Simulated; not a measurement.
input.yaml

```yaml
crystal:
  lattice:
    - [0.0, 1.8402558748, 1.8402558748]
    - [1.8402558748, 0.0, 1.8402558748]
    - [1.8402558748, 1.8402558748, 0.0]
  atoms:
    - { symbol: V, position: [0.0, 0.0, 0.0] }
hamiltonian:
  xc: revpbe
  pseudopotentials:
    kind: paw
    paw:
      V: "pseudopotentials/V.paw"
basis:
  ecutwfc: 420
  fft_grid_basis: typed
kpoints:
  mp_grid: { grid: [16, 16, 16], shift: [0, 0, 0] }
magnetization:
  spin_polarized: false
scf:
  occupations: { method: fermi_dirac, width: 0.1 }
  lower_state_search: "off"
output:
  stress: true
```

Output

```
Engine: dft, aarch64-unknown-linux-gnu
Pseudopotentials: kind: paw
Pseudopotential: V, paw, valence charge 13, recommended cutoff 420 eV (normal) 
Functional definition: revPBE
  parameter kappa = 1.245
  parameter beta = 0.06672455060314922
  exchange = pbe_x(kappa = kappa, mu = beta*pi^2/3)
  correlation = pbe_c(beta = beta)
Crystal: 1 atoms, lattice volume = 12.464 Å³
Basis set: ecut = 420 eV, 259 PW (Γ)
Bands: 11, of which v1, the nominal top of the filled ones, is band 7 counted from 1 (6 counted from 0)
Symmetry: 48 space group operations
Space group: Fm-3m (ITA 225), of the structure as read, at distance tolerance 2.3e-5 Å
k-points: 145 of 4096
Non-local potential: V, projectors of the file, l = 0: 3, l = 1: 2, l = 2: 3, l = 3: 1
PAW form: soft (Blöchl's): semilocal exchange-correlation on the pseudo side does not see the compensation charge
PAW frozen core: V, regenerated for the run's functional, and the local potential with it (the file was generated under x = pbe(κ = 0.804, μ = 0.2195149727645171), c = pbe(β = 0.06672455060314922))
PAW one-centre angular grid: V, 590 points (default); XC on 64 Gauss nodes
Initial density: superposition of atomic densities (neutral atoms: chi_scale 0, normalization atom), corrected by the library's trained network
Initial wavefunctions: pseudopotential atomic-orbital guess
Functional: x = revpbe(κ = 1.245, μ = 0.2195149727645171), c = pbe(β = 0.06672455060314922)
SCF iter   1: F=—  HF=-2915.223829 eV  |F-HF|=—  |Δ(HF+E_count)|=         —  Δρ=2.71e-3  dr2=3.18e-4  ethr=1.77e-3  ⟨swp⟩=4.0  Hψ=7993  notcnv=0
SCF iter   2: F=—  HF=-2915.223856 eV  |F-HF|=—  |Δ(HF+E_count)|=   2.66e-5  Δρ=1.26e-3  dr2=7.76e-5  ethr=2.45e-6  ⟨swp⟩=1.4  Hψ=3028  notcnv=0
SCF iter   3: F=—  HF=-2915.223910 eV  |F-HF|=—  |Δ(HF+E_count)|=   5.42e-5  Δρ=5.91e-4  dr2=2.09e-5  ethr=5.97e-7  ⟨swp⟩=2.5  Hψ=2187  notcnv=0
SCF iter   4: F=—  HF=-2915.223911 eV  |F-HF|=—  |Δ(HF+E_count)|=   8.12e-7  Δρ=4.98e-5  dr2=1.32e-7  ethr=1.61e-7  ⟨swp⟩=3.0  Hψ=2640  notcnv=0
iter 5 did not close the SCF: its close was put off for the readings that it lacked (scf_convergence_deferred on its scf_iter line)
SCF iter   5: F=-2915.223911 eV  HF=-2915.223911 eV  |F-HF|=1.03e-8  |Δ(HF+E_count)|=   2.94e-9  Δρ=1.31e-5  dr2=1.23e-8  ethr=1.02e-9  ⟨swp⟩=3.0  Hψ=2728  notcnv=0
SCF iter   6: F=-2915.223911 eV  HF=-2915.223911 eV  |F-HF|=4.30e-10  |Δ(HF+E_count)|=   3.34e-9  Δρ=2.78e-6  dr2=5.40e-10  ethr=9.46e-11  ⟨swp⟩=1.3  Hψ=4767  notcnv=0
SCF 1 converged in 6 iterations: F = -2915.223911 eV  dr2 = 5.40e-10
SCF converged after 6 iterations
Free energy (F): -2915.223911 eV
Harris-Foulkes:  -2915.223911 eV  (|F-HF|=4.30e-10)
Internal energy: -2915.171399 eV  (E = F + TS)
E sigma→0 (E₀):  -2915.197655 eV
Entropy (-TS):   -0.052512 eV (-52.512 meV/atom)
Fermi energy:    18.525080 eV
--- Per-component energies (eV) ---
  E_band       = -122.930894
  E_kinetic    = 339.010283
  E_local      = -838.161405  (includes V_loc(G=0)·N_el)
  E_nonlocal   = -45.970822
  E_hartree    = 393.401767
  E_xc         = -131.429898
  E_vxc        = -166.521331  (∫ρ·V_xc dr)
  E_paw        = -1116.237764  (= ΣΔE_a)
  E_vpaw       = -198.090547  (= ΣTr[D̂ρ^β])
  E_aug_tail   = 0.000278  (compensation charges beyond the density's cutoff)
  E_ewald      = -1515.746505
  E_core_change = -0.037333  (= ΣΔE_core)
  E_smearing   = -0.052512  (= −TS)
  E_closure    = 0.000000  (closes the sum)
  Σ components = -2915.223911   (vs F -2915.223911, Δ=0.00e0)
--- Stress (GPa, compression-positive) ---
       27.379518       0.000000      -0.000000
       -0.000000      27.379518       0.000000
       -0.000000      -0.000000      27.379518
  P = ⅓ Tr σ = 27.3795 GPa (273.795 kbar)
```

The revPBE equation of state behind this took 1.3 s of wall time on 2 threads (processor not recorded). The program was a development build.
